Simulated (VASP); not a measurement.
MgTe in VASP 6.6.1, single-point calculation

INCAR

```
PREC = Accurate
EDIFF = 1E-7
NSW = 0
NELM = 120
ISMEAR = 2
LCHARG = .FALSE.
NBANDS = 11
IBRION = -1
GGA = PE
LWAVE = .FALSE.
LREAL = .FALSE.
LASPH = .TRUE.
ENCUT = 520
SIGMA = 0.05
ISIF = 2
```

KPOINTS

```
KPOINTS created by Atomic Simulation Environment
0
Gamma
8 8 8
0 0 0
```

POSCAR

```
Mg Te
 1.0000000000000000
    -0.0384613230000000    3.2269813376999998    3.2269813376999998
     3.2269813376999998   -0.0384613230000000    3.2269813376999998
     3.2269813376999998    3.2269813376999998   -0.0384613230000000
 Mg  Te
   1   1
Cartesian
 -0.0070260155491519 -0.0070260155491519 -0.0070260155491519
  1.6109013536491523  1.6109013536491523  1.6109013536491525
```

The recommended PBE PAW datasets give the neutral cell 8 valence electrons.

Command

```
mpirun -np 1 vasp_std
```

Question: How does this run end, and what does it give?

Answer: It converged. Results: gap between bands v and c on the k mesh 2.28 eV; least direct gap on the k mesh 2.28 eV; pressure 0.2 GPa. Band v is the last that the valence electrons fill when counted band by band, and c is the next.

OSZICAR

```
N       E                     dE             d eps       ncg     rms          rms(c)
DAV:   1     0.219174070060E+02    0.21917E+02   -0.29200E+03  1430   0.538E+02
DAV:   2    -0.501682534219E+01   -0.26934E+02   -0.25972E+02  1705   0.816E+01
DAV:   3    -0.657498439739E+01   -0.15582E+01   -0.15555E+01  1778   0.215E+01
DAV:   4    -0.659891550530E+01   -0.23931E-01   -0.23928E-01  1745   0.313E+00
DAV:   5    -0.659940578840E+01   -0.49028E-03   -0.49270E-03  1758   0.416E-01    0.282E+00
DAV:   6    -0.642314206040E+01    0.17626E+00   -0.31893E-01  1508   0.192E+00    0.183E+00
DAV:   7    -0.639832922602E+01    0.24813E-01   -0.20061E-01  1628   0.162E+00    0.942E-01
DAV:   8    -0.640194640804E+01   -0.36172E-02   -0.12029E-02  1520   0.516E-01    0.191E-01
DAV:   9    -0.640182325271E+01    0.12316E-03   -0.50399E-04  1670   0.110E-01    0.847E-02
DAV:  10    -0.640198088279E+01   -0.15763E-03   -0.30250E-04  1565   0.804E-02    0.422E-02
DAV:  11    -0.640197107765E+01    0.98051E-05   -0.33950E-05  1684   0.206E-02    0.578E-03
DAV:  12    -0.640197303604E+01   -0.19584E-05   -0.46108E-06  1604   0.980E-03    0.646E-03
DAV:  13    -0.640197331080E+01   -0.27476E-06   -0.37735E-07  1703   0.317E-03    0.194E-03
DAV:  14    -0.640197331618E+01   -0.53817E-08   -0.29060E-08  1598   0.857E-04
   1 F= -.64019733E+01 E0= -.64019723E+01  d E =-.415219E-05
```

Standard output (part)

```
POSCAR found type information on POSCAR MgTe
 POSCAR found :  2 types and       2 ions
 LDA part: xc-table for (Slater+PW92), standard interpolation
 POSCAR, INCAR and KPOINTS ok, starting setup
 WAVECAR not read
 entering main loop
```

On sound settings PBE gives a gap of 2.28 eV on its mesh and a pressure of 0.2 GPa for the intended cell.

Run time: the VASP run behind this (2 atoms in its input) needed 33 s of wall time on one MPI rank of Intel Xeon Platinum 8488C. The host was shared with other jobs.
